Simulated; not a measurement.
Level of theory: DFT PBE, scalar-relativistic, plane waves, PAW. All cells share a 420 eV cutoff and Γ-centred k meshes spaced at most about 0.3 Å⁻¹ (about 0.25 or finer for metals, 2π included). No spin polarisation.

These are static total energies at zero pressure.

Two forms of InCu3O3 were relaxed alike.

A.

```xyz
14
Lattice="5.9827 0.0000 0.0000 -2.9913 5.1812 0.0000 0.0000 0.0000 5.7774" Properties=species:S:1:pos:R:3 pbc="T T T"
In    0.0000    0.0000    0.0000
In    0.0000    0.0000    2.8887
Cu   -1.4957    2.5906    0.0000
Cu   -1.4957    2.5906    2.8887
Cu    1.4957    2.5906    0.0000
Cu    1.4957    2.5906    2.8887
Cu    2.9913    0.0000    0.0000
Cu    2.9913    0.0000    2.8887
O    -2.1235    3.6780    4.3331
O    -0.8678    1.5032    1.4444
O     0.8678    1.5032    4.3331
O     2.1235    3.6780    1.4444
O     4.2470    0.0000    4.3331
O     1.7357    0.0000    1.4444
```

B.

```xyz
7
Lattice="4.3222 0.0000 0.0000 0.0000 4.3222 0.0000 0.0000 0.0000 4.4948" Properties=species:S:1:pos:R:3 pbc="T T T"
In    0.0000    0.0000    0.7653
Cu    2.1611    2.1611    0.0298
Cu    2.1611    0.0000    2.9851
Cu    0.0000    2.1611    2.9851
O     2.1611    0.0000    0.7974
O     0.0000    2.1611    0.7974
O     0.0000    0.0000    3.0091
```

**Question.** Which form is favoured at zero pressure, and by what margin per atom?

**Answer.** A is lower, by 11 meV/atom. A has space group P6_3/mcm (No. 193), 12.8 Å³/atom and no gap on its mesh; B has space group P4mm (No. 99), 12.0 Å³/atom and no gap. Counting O atoms around Cu and In (those within 1.25 times the shortest such distance or 1.15 times the sum of covalent radii, 1.27 where that leaves under three), A has In 6, Cu 2 and B has In 6, Cu 4. The lower one is the more open, so pressure narrows the difference. In A, around In lie 6 O at 2.26 Å, 2 In at 2.89 Å and 6 Cu at 2.99 Å; around Cu lie 2 O at 1.91 Å, 6 Cu at 2.89–2.99 Å, 4 O at 2.98 Å and 2 In at 2.99 Å; O has 2 Cu at 1.91 Å and 2 In at 2.26 Å. In B, In is surrounded by 6 O at 2.16–2.25 Å; Cu on a site of symmetry 4mm is surrounded by 4 O at 2.29 Å and 4 Cu at 2.65 Å; around O on a site of symmetry 2mm lie 2 In at 2.16 Å and 4 Cu at 2.19–2.31 Å; 2 more sites not described. Both come from invented guesses. The lowest form computed isn't among them: it has space group R-3c (No. 167), 12.8 Å³/atom and lies 123 meV/atom below the best shown.

The k mesh leaves some 4 meV/atom of noise in the energy of each metallic cell. The zero gap of P4mm may come from the functional, which often closes small gaps. A magnetic state wasn't ruled out in cells without spin, among them P6_3/mcm. No Hubbard U is applied to the 3d shell of Cu. Cells relaxed within their symmetry can be saddle points. Some structure types and database cells were kept out of the candidates from the start, so a known form may be missing.
